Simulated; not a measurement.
Level of theory: DFT PBE, scalar-relativistic, plane waves, PAW. All cells share a 420 eV cutoff and Γ-centred k meshes spaced about 0.3 Å⁻¹ or finer (0.25 for metals, 2π included). No spin polarisation in the final relaxations.

Temperature and zero-point effects are left out. All come from trial cells, and lower structures may exist.

Question: Which of these relaxed structures of Be2CdTe3 is the lowest in energy?
A.

```cif
data_structure
_symmetry_space_group_name_H-M 'Imm2'
_symmetry_Int_Tables_number 44
_cell_length_a 4.1699
_cell_length_b 12.6166
_cell_length_c 6.0462
_cell_angle_alpha 90.000
_cell_angle_beta 90.000
_cell_angle_gamma 90.000
_cell_volume 318.09
loop_
_atom_site_label
_atom_site_type_symbol
_atom_site_symmetry_multiplicity
_atom_site_Wyckoff_symbol
_atom_site_fract_x
_atom_site_fract_y
_atom_site_fract_z
_atom_site_occupancy
Be1 Be 4 d 0.50000 0.17121 0.49964 1
Cd1 Cd 2 a 0.00000 0.00000 0.99319 1
Te1 Te 4 d 0.00000 0.18480 0.72491 1
Te2 Te 2 b 0.50000 0.00000 0.30770 1
```

B.

```cif
data_structure
_symmetry_space_group_name_H-M 'I-4m2'
_symmetry_Int_Tables_number 119
_cell_length_a 4.1725
_cell_length_b 4.1725
_cell_length_c 18.4303
_cell_angle_alpha 90.000
_cell_angle_beta 90.000
_cell_angle_gamma 90.000
_cell_volume 320.86
loop_
_atom_site_label
_atom_site_type_symbol
_atom_site_symmetry_multiplicity
_atom_site_Wyckoff_symbol
_atom_site_fract_x
_atom_site_fract_y
_atom_site_fract_z
_atom_site_occupancy
Be1 Be 4 e 0.50000 0.50000 0.17521 1
Cd1 Cd 2 a 0.00000 0.00000 0.00000 1
Te1 Te 4 f 0.50000 0.00000 0.39744 1
Te2 Te 2 c 0.00000 0.50000 0.25000 1
```

C.

```cif
data_structure
_symmetry_space_group_name_H-M 'P3m1'
_symmetry_Int_Tables_number 156
_cell_length_a 4.2012
_cell_length_b 4.2012
_cell_length_c 10.5387
_cell_angle_alpha 90.000
_cell_angle_beta 90.000
_cell_angle_gamma 120.000
_cell_volume 161.09
loop_
_atom_site_label
_atom_site_type_symbol
_atom_site_symmetry_multiplicity
_atom_site_Wyckoff_symbol
_atom_site_fract_x
_atom_site_fract_y
_atom_site_fract_z
_atom_site_occupancy
Be1 Be 1 c 0.66667 0.33333 0.65248 1
Be2 Be 1 b 0.33333 0.66667 0.34821 1
Cd1 Cd 1 a 0.00000 0.00000 0.00948 1
Te1 Te 1 c 0.66667 0.33333 0.88277 1
Te2 Te 1 a 0.00000 0.00000 0.27659 1
Te3 Te 1 b 0.33333 0.66667 0.58048 1
```

D.

```cif
data_structure
_symmetry_space_group_name_H-M 'Cmc2_1'
_symmetry_Int_Tables_number 36
_cell_length_a 12.6142
_cell_length_b 7.2967
_cell_length_c 6.8927
_cell_angle_alpha 90.000
_cell_angle_beta 90.000
_cell_angle_gamma 90.000
_cell_volume 634.42
loop_
_atom_site_label
_atom_site_type_symbol
_atom_site_symmetry_multiplicity
_atom_site_Wyckoff_symbol
_atom_site_fract_x
_atom_site_fract_y
_atom_site_fract_z
_atom_site_occupancy
Be1 Be 8 b 0.32797 0.15921 0.50036 1
Cd1 Cd 4 a 0.50000 0.32554 0.99983 1
Te1 Te 8 b 0.31345 0.14973 0.85971 1
Te2 Te 4 a 0.50000 0.70716 0.91003 1
```

Answer: D. It has Be and Cd ordered on wurtzite sites, space group Cmc2_1 (No. 36); the next, A, with Be and Cd ordered on zinc blende sites, space group Imm2 (No. 44), lies 10 meV/atom higher. Counting Te atoms around Be and Cd (those within 1.25 times the shortest such distance or 1.15 times the sum of covalent radii, 1.27 where that leaves under three), the lowest and the next both have Be 4, Cd 4.

These runs have no spin–orbit coupling, which can matter for Te. With atoms moved at random, Cmc2_1 came back. Without a clear test, and held by symmetry: Imm2, I-4m2 and P3m1.

Some types were kept out of the candidates beforehand, so the set may lack a known form.

Run times: 8 of the runs behind this (PBE cell relaxation; inputs of 6 to 12 atoms) took 41 s to 5.3 min of wall time each (median 2.7 min), on one thread of Arm Neoverse V2. Launch command: `dft run input.yaml --threads 1 --pin off --max-ram 2560MiB --backend cpu --events-out ev --progress --plain --runs-dir out`. The hosts were shared, so the times are rough. The program was a development build.
